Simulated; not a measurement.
**FeF3 in the ReO3-type structure**

The computed numbers are results of PBE+U (U_eff = 4 eV on Fe 3d), scalar-relativistic (collinear spin) in a plane-wave PAW code at 420 eV, 6×6×6 k-mesh, Gaussian smearing of 0.05 eV; PAW files: the program's generated set soft_2.

```cif
data_structure
_symmetry_space_group_name_H-M 'P 1'
_symmetry_Int_Tables_number 1
_cell_length_a 3.9214
_cell_length_b 3.9214
_cell_length_c 3.9214
_cell_angle_alpha 90.000
_cell_angle_beta 90.000
_cell_angle_gamma 90.000
_cell_volume 60.30
loop_
_atom_site_label
_atom_site_type_symbol
_atom_site_fract_x
_atom_site_fract_y
_atom_site_fract_z
_atom_site_occupancy
Fe1 Fe 0.00000 0.00000 0.00000 1
F1 F 0.50000 0.00000 0.00000 1
F2 F 0.00000 0.00000 0.50000 1
F3 F 0.00000 0.50000 0.00000 1
```

This is a trial structure; measured cells of the compound in the Crystallography Open Database are in space groups R-3c, Fd-3m. The ideal cubic cell shuts out tilts of the octahedra, which such structures often take.

The geometry is fixed. Moments are started on Fe in several ways. q is the propagation vector of an order in a doubled cell, in units of this cell's reciprocal vectors; doubled cells take an equivalent mesh or are counted from a ferromagnetic run in the same cell, unless said otherwise. Energies count from the first row, the state in which the cell was relaxed.

Question: Rank the starts by the energy at which they end, lowest first (meV/atom from the last run of the relaxation).
A. antiparallel, q = (0, 1/2, 1/2)
B. antiparallel, q = (1/2, 1/2, 1/2)
C. no spin polarisation
D. ferromagnetic
E. antiparallel, q = (0, 0, 1/2)

Answer: B (-46.7), A (-32.3), E (-16.7), D (0.0), C (827.2).

| start | largest typed moment (μB) | ΔE (meV/atom) | gap on the mesh (eV) | P (GPa) | final spin moments (μB) |
| --- | --- | --- | --- | --- | --- |
| ferromagnetic | 4.51* | 0.0 | 1.99 | 0.0 | Fe 4.10; F 0.17 |
| no spin polarisation | 0.00 | 827.2 | metal | -11.0 | none |
| antiparallel, q = (0, 0, 1/2) | 5.00* | -16.7 | 2.01 | -0.4 | Fe 4.07, -4.07; F 0.16, -0.16 |
| antiparallel, q = (0, 1/2, 1/2) | 5.00* | -32.3 | 2.97 | -0.8 | Fe 4.04, -4.04; F 0.15, -0.15 |
| antiparallel, q = (1/2, 1/2, 1/2) | 5.00* | -46.7 | 3.70 | -1.2 | Fe 4.02, -4.02 |

A star marks runs that didn't start from the typed moments alone: they went on from the state of an earlier run.

The row without spin polarisation prices the pairing of the open shell's electrons, in one of several fillings that the shell can take under U, not a magnetic ordering energy.

Only orders that fit these small cells were tried, so the real crystal's order may be another.

Open d and f shells can converge to several self-consistent states; each row is the one that its run reached. Site moments are of spin, integrated over atomic spheres. For this crystal a k-mesh can miss a band edge (under PBE+U at the relaxed cell a band path gives a smaller gap than its mesh does), so gaps on the mesh are upper bounds.

Timing: 7 of the runs behind this (inputs of 4 to 8 atoms) took 1.6 to 65 s of wall time each (median 2.9 s), on 2 threads of Arm Neoverse V2. Launch command: `dft run input.yaml --threads 2 --pin off --max-ram 2662MiB --backend cpu --events-out ev --progress --plain --runs-dir out`. The hosts were shared with other jobs. The program was a development build.
